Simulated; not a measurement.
# HCl on a two-dimensional sheet of C of the honeycomb type: a line through an energy map

Aim: follow the energy of HCl on a two-dimensional sheet of C of the honeycomb type (8 atoms of substrate and one adsorbate in a 2 × 2 cell) along one coordinate, height of the HCl axis above the plane of C1, with the other held at distance Cl9-H10 = 1.290 Å.

Program: an electronic-structure code. Level of theory: DFT PBE+D3(BJ), scalar-relativistic, plane waves, PAW. These are calculated values, not measurements.

16 further runs of the same task are left out: 1 that didn't finish, 15 set aside as unsound or not needed.

### Step 1. The system as given

It takes space group P1 (No. 1, triclinic). Conventional cell: a = 4.931 Å, b = 4.931 Å, c = 18.000 Å, α = 90.00°, β = 90.00°, γ = 120.00°. C (site symmetry 1) is surrounded by 3 C at 1.42 Å. Only part of the 10 independent sites is listed.

Coordinates:

```
CELL_PARAMETERS angstrom
4.93140 0.00000 0.00000
-2.46570 4.27072 0.00000
0.00000 0.00000 18.00000
ATOMIC_POSITIONS crystal
C 0.16667 0.33333 0.22222
C 0.16667 0.83333 0.22222
C 0.66667 0.33333 0.22222
C 0.66667 0.83333 0.22222
C 0.33333 0.16667 0.22222
C 0.33333 0.66667 0.22222
C 0.83333 0.16667 0.22222
C 0.83333 0.66667 0.22222
Cl 0.03587 0.33333 0.32000
H 0.29746 0.33333 0.32000
```

This is the geometry of the first run shown, built on a cell relaxed beforehand with the same method.

### Step 2. The scan

Atoms count from 1 in the order of the input.

HCl lies flat over one site of a rigid substrate while its bond length and height are varied.

The axes are (1) distance Cl9-H10: 8 values from 1.190 to 2.970 Å; (2) height of the HCl axis above the plane of C1: 8 values from 0.80 to 3.60 Å.

Nothing else is relaxed. Points are written as (first, second).

### Step 3. The run at (1.290 Å, 1.76 Å)

The cell repeats along c, and a dipole correction in the vacuum removes the field between the copies.

Input file input.yaml:

```yaml
crystal:
  lattice:
    - [4.9314011751, 0.0, 0.0]
    - [-2.4657005876, 4.2707186939, 0.0]
    - [0.0, 0.0, 18.0]
  atoms:
    - { symbol: C, position: [0.1666666667, 0.3333333333, 0.2222222222] }
    - { symbol: C, position: [0.1666666667, 0.8333333333, 0.2222222222] }
    - { symbol: C, position: [0.6666666667, 0.3333333333, 0.2222222222] }
    - { symbol: C, position: [0.6666666667, 0.8333333333, 0.2222222222] }
    - { symbol: C, position: [0.3333333333, 0.1666666667, 0.2222222222] }
    - { symbol: C, position: [0.3333333333, 0.6666666667, 0.2222222222] }
    - { symbol: C, position: [0.8333333333, 0.1666666667, 0.2222222222] }
    - { symbol: C, position: [0.8333333333, 0.6666666667, 0.2222222222] }
    - { symbol: Cl, position: [0.0358721973, 0.3333333333, 0.32] }
    - { symbol: H, position: [0.297461136, 0.3333333333, 0.32] }
basis:
  ecutwfc: 420
kpoints:
  mp_grid: { grid: [6, 6, 1] }
hamiltonian:
  xc: pbe
  pseudopotentials: { kind: paw, paw: { folder: soft_1 } }
  dispersion: d3bj
scf:
  occupations: { method: gaussian, width: 0.1 }
output:
  forces: true
  eigenvalues: true
efield:
  axis: 3
  dipole_correction: true
  ramp_width: 0.04
```

Launch:

```bash
dft run input.yaml --threads 1 --pin off --max-ram 3072MiB --backend cpu --events-out ev --progress --plain --runs-dir out
```

Log (excerpt; [...] marks lines left out):

```text
Warning: RAYON_NUM_THREADS=1 ignored (pool sized by the plan → 1); use --threads N
[...]
Pseudopotentials: kind: paw
Pseudopotential: C, paw, valence charge 4, recommended cutoff 420 eV (normal), <dir>
Pseudopotential: Cl, paw, valence charge 7, recommended cutoff 420 eV (normal), <dir>
Pseudopotential: H, paw, valence charge 1, recommended cutoff 420 eV (normal), <dir>
Functional definition: PBE
[...]
Crystal: 10 atoms, lattice volume = 379.091 Å³
Basis set: ecut = 420 eV, 7375 PW (Γ), exchange–correlation on 72×72×250 points (8 copies of the dense FFT grid, shifted against one another)
Bands: 30, of which v1, the nominal top of the filled ones, is band 20 counted from 1 (19 counted from 0)
Symmetry: 1 space group operations
Space group: P1 (ITA 1), of the structure as read, at distance tolerance 7.2e-5 Å
k-points: 20 of 36 (time reversal used)
[...]
SCF iter   1: F=—  HF=-3104.522671 eV  |F-HF|=—  |Δ(HF+E_count)|=         —  Δρ=6.09e-2  dr2=2.00e1  ethr=3.10e-3  p=-0.000 e·Å  D=-1.10e-6 V/Å  ΔV_dip=0.00 eV  dr2_dipole=7.06e-1  V_vac-E_F(+/−)=6.50/6.50 eV  ⟨swp⟩=8.6  Hψ=3902  notcnv=0  defer=23
[...]
SCF iter  10: F=-3098.222035 eV  HF=-3098.222035 eV  |F-HF|=2.29e-8  |Δ(HF+E_count)|=   9.34e-8  Δρ=1.92e-6  dr2=1.41e-8  ethr=2.50e-10  p=0.062 e·Å  D=2.95e-2 V/Å  ΔV_dip=-0.53 eV  dr2_dipole=6.75e-12  V_vac-E_F(+/−)=3.53/4.06 eV  ⟨swp⟩=22.4  Hψ=5085  notcnv=0
[...]
SCF converged after 10 iterations
Free energy (F): -3098.222035 eV
[...]
E sigma→0 (E₀):  -3098.221527 eV
Entropy (-TS):   -0.001017 eV (-0.102 meV/atom)
Fermi energy:    -0.962630 eV
Dipole field:    D = 0.029521 V/Å  (p = 0.061847 e·Å, saw-weighted, corrected)
Work function:   Φ+ = 3.5298 eV   Φ− = 4.0613 eV
Levels:          The Fermi level and band energies are counted from a zero that moves with the ramp; work functions are not
[...]
--- Forces (eV/Å), atoms counted from 1 ---
  atom   1  C      1.84902895     0.73089688    -4.73728161
  atom   2  C     -0.23710952    -0.21194207    -0.36587626
  atom   3  C     -0.30938091     0.13291794    -0.78400286
  atom   4  C     -0.30199840     0.19224472    -0.61456540
  atom   5  C      0.63586840    -0.47273070    -0.98214619
  atom   6  C      0.29056596     1.66953438    -2.28719221
  atom   7  C     -2.57074495    -2.68055926    -4.62103997
  atom   8  C      0.53911041     0.18601946     0.08217243
[...]
--- Band table (eV; the first three rows and the last of 20) ---
[...]
```

Run time: 23 s. Hardware: 1 thread of Arm Neoverse V1, shared host; peak memory 0.52 GiB.

Read from this run: gap on the mesh 0.27 eV (a mesh can miss band crossings, so it may be none); dipole along +c 0.062 e·Å per cell.

### Step 4. Point (1.290 Å, 2.08 Å)

Changes to input.yaml since step 3:

```diff
@@ -14,4 +14,4 @@
     - { symbol: C, position: [0.8333333333, 0.6666666667, 0.2222222222] }
-    - { symbol: Cl, position: [0.0358721973, 0.3333333333, 0.32] }
-    - { symbol: H, position: [0.297461136, 0.3333333333, 0.32] }
+    - { symbol: Cl, position: [0.0358721973, 0.3333333333, 0.3377777778] }
+    - { symbol: H, position: [0.297461136, 0.3333333333, 0.3377777778] }
 basis:
```

Launch:

```bash
dft run input.yaml --threads 1 --pin off --max-ram 3072MiB --backend cpu --events-out ev --progress --plain --runs-dir out
```

Log (excerpt; [...] marks lines left out):

```text
Warning: RAYON_NUM_THREADS=1 ignored (pool sized by the plan → 1); use --threads N
[...]
Pseudopotentials: kind: paw
Pseudopotential: C, paw, valence charge 4, recommended cutoff 420 eV (normal), <dir>
Pseudopotential: Cl, paw, valence charge 7, recommended cutoff 420 eV (normal), <dir>
Pseudopotential: H, paw, valence charge 1, recommended cutoff 420 eV (normal), <dir>
Functional definition: PBE
[...]
Crystal: 10 atoms, lattice volume = 379.091 Å³
Basis set: ecut = 420 eV, 7375 PW (Γ), exchange–correlation on 72×72×250 points (8 copies of the dense FFT grid, shifted against one another)
Bands: 30, of which v1, the nominal top of the filled ones, is band 20 counted from 1 (19 counted from 0)
Symmetry: 1 space group operations
Space group: P1 (ITA 1), of the structure as read, at distance tolerance 7.2e-5 Å
k-points: 20 of 36 (time reversal used)
[...]
SCF converged after 10 iterations
Free energy (F): -3101.767340 eV
[...]
E sigma→0 (E₀):  -3101.767334 eV
Entropy (-TS):   -0.000012 eV (-0.001 meV/atom)
Fermi energy:    -1.588584 eV
Dipole field:    D = -0.001370 V/Å  (p = -0.002870 e·Å, saw-weighted, corrected)
Work function:   Φ+ = 4.4296 eV   Φ− = 4.4050 eV
Levels:          The Fermi level and band energies are counted from a zero that moves with the ramp; work functions are not
[...]
--- Forces (eV/Å), atoms counted from 1 ---
  atom   1  C      0.98110760     0.25705237    -2.90630187
  atom   2  C      0.00131604    -0.05097554    -0.11209118
  atom   3  C      0.07703627     0.01496026    -0.40091798
  atom   4  C     -0.08111333     0.25003578    -0.35545613
  atom   5  C     -0.06446891    -0.13903610    -0.59547286
  atom   6  C      0.05723547     0.43537967    -1.13638353
  atom   7  C     -0.97744035    -1.09807668    -2.47120289
  atom   8  C      0.16023709     0.01854484     0.11939030
[...]
--- Band table (eV; the first three rows and the last of 20) ---
[...]
```

It took 23 s on 1 thread of Arm Neoverse V1, shared host; peak memory 0.52 GiB.

Read from this run: gap on the mesh 0.50 eV (a mesh can miss band crossings, so it may be none).

### Step 5. Point (1.290 Å, 2.60 Å)

Changes to input.yaml since step 4:

```diff
@@ -14,4 +14,4 @@
     - { symbol: C, position: [0.8333333333, 0.6666666667, 0.2222222222] }
-    - { symbol: Cl, position: [0.0358721973, 0.3333333333, 0.3377777778] }
-    - { symbol: H, position: [0.297461136, 0.3333333333, 0.3377777778] }
+    - { symbol: Cl, position: [0.0358721973, 0.3333333333, 0.3666666667] }
+    - { symbol: H, position: [0.297461136, 0.3333333333, 0.3666666667] }
 basis:
@@ -29,2 +29,6 @@
   eigenvalues: true
+  write_density: true
+  write_potential: true
+  elf: true
+  volumetric_format: npy
 efield:
```

Launch:

```bash
dft run input.yaml --threads 1 --pin off --max-ram 3072MiB --backend cpu --events-out ev --progress --plain --runs-dir out
```

Log (excerpt; [...] marks lines left out):

```text
Warning: RAYON_NUM_THREADS=1 ignored (pool sized by the plan → 1); use --threads N
[...]
Pseudopotentials: kind: paw
Pseudopotential: C, paw, valence charge 4, recommended cutoff 420 eV (normal), <dir>
Pseudopotential: Cl, paw, valence charge 7, recommended cutoff 420 eV (normal), <dir>
Pseudopotential: H, paw, valence charge 1, recommended cutoff 420 eV (normal), <dir>
Functional definition: PBE
[...]
Crystal: 10 atoms, lattice volume = 379.091 Å³
Basis set: ecut = 420 eV, 7375 PW (Γ), exchange–correlation on 72×72×250 points (8 copies of the dense FFT grid, shifted against one another)
Bands: 30, of which v1, the nominal top of the filled ones, is band 20 counted from 1 (19 counted from 0)
Symmetry: 1 space group operations
Space group: P1 (ITA 1), of the structure as read, at distance tolerance 7.2e-5 Å
k-points: 20 of 36 (time reversal used)
[...]
WARN: The output density's exchange-correlation potential varies sharply where the density is thin. Do not read a vacuum level from v_tot or v_xc, or from such a field of the output density. On a cell that repeats whose density bears no net charge and no dipole along the vacuum's axis use [...]
SCF converged after 8 iterations
Free energy (F): -3104.081341 eV
[...]
E sigma→0 (E₀):  -3104.078676 eV
Entropy (-TS):   -0.005329 eV (-0.533 meV/atom)
Fermi energy:    -1.653933 eV
Dipole field:    D = -0.012394 V/Å  (p = -0.025965 e·Å, saw-weighted, corrected)
Work function:   Φ+ = 4.5586 eV   Φ− = 4.3355 eV
Levels:          The Fermi level and band energies are counted from a zero that moves with the ramp; work functions are not
[...]
--- Forces (eV/Å), atoms counted from 1 ---
  atom   1  C      0.18505072     0.05588308    -0.83536880
  atom   2  C      0.06297112    -0.00266731     0.00812535
  atom   3  C      0.13687941    -0.00786151    -0.08399651
  atom   4  C      0.00205767     0.13788573    -0.08670238
  atom   5  C     -0.13086587    -0.02753433    -0.13000300
  atom   6  C     -0.03407907    -0.01667207    -0.27474480
  atom   7  C     -0.16588854    -0.20467982    -0.67813364
  atom   8  C     -0.00226685    -0.01507016     0.07636541
[...]
--- Band table (eV; the first three rows and the last of 20) ---
[...]
```

Wall time 29 s (1 thread of Arm Neoverse V1, shared host); peak memory 0.53 GiB.

From the log: work function 4.56 eV (top face), 4.34 eV (bottom face); gap on the mesh 0.08 eV, too small against the smearing to count; dipole along +c -0.026 e·Å per cell.

Density in a lattice plane of the grid's cell (edges 4.93 and 18.00 Å, at 0.333 of the third edge), which holds C and Cl and H.

Ten even steps from '0' (0.00 e/Å³) to '9' (1.68 e/Å³):
```
000000
000000
000000
000000
000000
000000
000000
000000
000000
000000
000000
951001
983002
110000
363363
484484
000000
000000
000000
000000
```
Columns run along the first of these edges and rows up along the second, over one cell in 6 and 20 even steps from the bottom left corner. Atoms in the plane (fractional): C at (0.17, 0.22), C at (0.67, 0.22), Cl at (0.04, 0.37), H at (0.30, 0.37).

ELF in the same plane.

Ten even steps from '0' (0.00) to '9' (0.97):
```
000000
000000
000000
000000
000000
000000
000000
000000
000000
110000
740004
978107
689107
410110
647656
737737
242232
000000
000000
000000
```
Columns run along the first of these edges and rows up along the second, over one cell in 6 and 20 even steps from the bottom left corner. Atoms in the plane (fractional): C at (0.17, 0.22), C at (0.67, 0.22), Cl at (0.04, 0.37), H at (0.30, 0.37).

Both are smooth fields of the valence electrons: close to the nuclei they are not physical.

Outside the cores ELF peaks at 1.00 at H; 0.94 on the C–C line, 0.7 Å from C; 0.92 beside Cl, off the lines to its neighbours, 0.8 Å from Cl.

### Step 6. The run at (1.290 Å, 3.00 Å)

Changes to input.yaml since step 5:

```diff
@@ -14,4 +14,4 @@
     - { symbol: C, position: [0.8333333333, 0.6666666667, 0.2222222222] }
-    - { symbol: Cl, position: [0.0358721973, 0.3333333333, 0.3666666667] }
-    - { symbol: H, position: [0.297461136, 0.3333333333, 0.3666666667] }
+    - { symbol: Cl, position: [0.0358721973, 0.3333333333, 0.3888888889] }
+    - { symbol: H, position: [0.297461136, 0.3333333333, 0.3888888889] }
 basis:
@@ -29,6 +29,2 @@
   eigenvalues: true
-  write_density: true
-  write_potential: true
-  elf: true
-  volumetric_format: npy
 efield:
```

Launch:

```bash
dft run input.yaml --threads 1 --pin off --max-ram 3072MiB --backend cpu --events-out ev --progress --plain --runs-dir out
```

Log (excerpt; [...] marks lines left out):

```text
Warning: RAYON_NUM_THREADS=1 ignored (pool sized by the plan → 1); use --threads N
[...]
Pseudopotentials: kind: paw
Pseudopotential: C, paw, valence charge 4, recommended cutoff 420 eV (normal), <dir>
Pseudopotential: Cl, paw, valence charge 7, recommended cutoff 420 eV (normal), <dir>
Pseudopotential: H, paw, valence charge 1, recommended cutoff 420 eV (normal), <dir>
Functional definition: PBE
[...]
Crystal: 10 atoms, lattice volume = 379.091 Å³
Basis set: ecut = 420 eV, 7375 PW (Γ), exchange–correlation on 72×72×250 points (8 copies of the dense FFT grid, shifted against one another)
Bands: 30, of which v1, the nominal top of the filled ones, is band 20 counted from 1 (19 counted from 0)
Symmetry: 1 space group operations
Space group: P1 (ITA 1), of the structure as read, at distance tolerance 7.2e-5 Å
k-points: 20 of 36 (time reversal used)
[...]
SCF converged after 9 iterations
Free energy (F): -3104.529221 eV
[...]
E sigma→0 (E₀):  -3104.526117 eV
Entropy (-TS):   -0.006208 eV (-0.621 meV/atom)
Fermi energy:    -1.577747 eV
Dipole field:    D = -0.007910 V/Å  (p = -0.016571 e·Å, saw-weighted, corrected)
Work function:   Φ+ = 4.4239 eV   Φ− = 4.2814 eV
Levels:          The Fermi level and band energies are counted from a zero that moves with the ramp; work functions are not
[...]
--- Forces (eV/Å), atoms counted from 1 ---
  atom   1  C      0.01610662     0.01084329    -0.25071228
  atom   2  C      0.02492917    -0.01448291     0.02291866
  atom   3  C      0.06939489    -0.01357507    -0.00848954
  atom   4  C     -0.00761671     0.05833509    -0.01793196
  atom   5  C     -0.06065685    -0.00110913    -0.02337692
  atom   6  C     -0.01309206    -0.02607510    -0.07552566
  atom   7  C     -0.01700959    -0.03862339    -0.20222015
  atom   8  C      0.00424747     0.00332012     0.04528612
[...]
--- Band table (eV; the first three rows and the last of 20) ---
[...]
```

Run time: 21 s. Hardware: 1 thread of Arm Neoverse V1, shared host; peak memory 0.52 GiB.

From the log: work function 4.42 eV (top face), 4.28 eV (bottom face); gap on the mesh 20 meV, too small against the smearing to count; dipole along +c -0.017 e·Å per cell.

### Step 7. The run at (1.290 Å, 3.60 Å)

Changes to input.yaml since step 6:

```diff
@@ -14,4 +14,4 @@
     - { symbol: C, position: [0.8333333333, 0.6666666667, 0.2222222222] }
-    - { symbol: Cl, position: [0.0358721973, 0.3333333333, 0.3888888889] }
-    - { symbol: H, position: [0.297461136, 0.3333333333, 0.3888888889] }
+    - { symbol: Cl, position: [0.0358721973, 0.3333333333, 0.4222222222] }
+    - { symbol: H, position: [0.297461136, 0.3333333333, 0.4222222222] }
 basis:
```

Launch:

```bash
dft run input.yaml --threads 1 --pin off --max-ram 3072MiB --backend cpu --events-out ev --progress --plain --runs-dir out
```

Log (excerpt; [...] marks lines left out):

```text
Warning: RAYON_NUM_THREADS=1 ignored (pool sized by the plan → 1); use --threads N
[...]
Pseudopotentials: kind: paw
Pseudopotential: C, paw, valence charge 4, recommended cutoff 420 eV (normal), <dir>
Pseudopotential: Cl, paw, valence charge 7, recommended cutoff 420 eV (normal), <dir>
Pseudopotential: H, paw, valence charge 1, recommended cutoff 420 eV (normal), <dir>
Functional definition: PBE
[...]
Crystal: 10 atoms, lattice volume = 379.091 Å³
Basis set: ecut = 420 eV, 7375 PW (Γ), exchange–correlation on 72×72×250 points (8 copies of the dense FFT grid, shifted against one another)
Bands: 30, of which v1, the nominal top of the filled ones, is band 20 counted from 1 (19 counted from 0)
Symmetry: 1 space group operations
Space group: P1 (ITA 1), of the structure as read, at distance tolerance 7.2e-5 Å
k-points: 20 of 36 (time reversal used)
[...]
SCF converged after 8 iterations
Free energy (F): -3104.626269 eV
[...]
E sigma→0 (E₀):  -3104.623135 eV
Entropy (-TS):   -0.006268 eV (-0.627 meV/atom)
Fermi energy:    -1.507944 eV
Dipole field:    D = -0.002286 V/Å  (p = -0.004789 e·Å, saw-weighted, corrected)
Work function:   Φ+ = 4.2923 eV   Φ− = 4.2511 eV
Levels:          The Fermi level and band energies are counted from a zero that moves with the ramp; work functions are not
[...]
--- Forces (eV/Å), atoms counted from 1 ---
  atom   1  C     -0.01293168     0.00131969    -0.02517026
  atom   2  C      0.00610582    -0.00970818     0.01716807
  atom   3  C      0.02381393    -0.00495761     0.01208463
  atom   4  C     -0.00394267     0.01642055     0.00555223
  atom   5  C     -0.01794470     0.00060100     0.00921424
  atom   6  C     -0.00451275    -0.01088961    -0.00104226
  atom   7  C      0.00832785    -0.00001610    -0.01826320
  atom   8  C      0.00364487     0.00460437     0.02019787
[...]
--- Band table (eV; the first three rows and the last of 20) ---
[...]
```

It took 20 s on 1 thread of Arm Neoverse V1, shared host; peak memory 0.52 GiB.

This gives work function 4.29 eV (top face), 4.25 eV (bottom face); gap on the mesh 2 meV, too small against the smearing to count.

### Step 8. What came out

```
height of the HCl axis above the plane of C1 (Å)  step  energy (eV)  slope (eV per Å)  band gap on the k-mesh (eV)  dipole moment (e·Å)
                                            1.44     –         11.7             −21.0                         0.65                0.100
                                            1.76     3          6.4             −14.3                         0.27                0.062
                                            2.08     4          2.9              −7.9                         0.50               −0.003
                                            2.60     5          0.5              −2.0                         0.08               −0.026
                                            3.00     6         0.10              −0.5                         0.02               −0.017
                                            3.60     7          0.0               0.0                         0.00               −0.005
```

Energies count from the lowest point of the line. Rows without a step come from runs not printed here or follow by symmetry. Slopes come from the forces (and the stress, where the cell changes), not from differences of energies.

The lowest point computed is at the end of the line, 3.60 Å, but the slope there points inward, so the minimum lies between it and the next point. The highest point computed, at 1.44 Å, lies 11.7 eV above the lowest. This is one cut through a surface in two coordinates; it holds the lowest point sampled, which need not be a minimum. The gap on the mesh closes on part of the grid. The runs have no spin polarisation; an open-shell atom or a torn bond's fragment regains its moment more than about 2.3 Å from its partners, so points where that holds lie too high, by up to some tenths of an eV; an intact closed-shell molecule is not affected. The final runs have no spin polarisation, so no magnetic state was tried and one may lie lower.
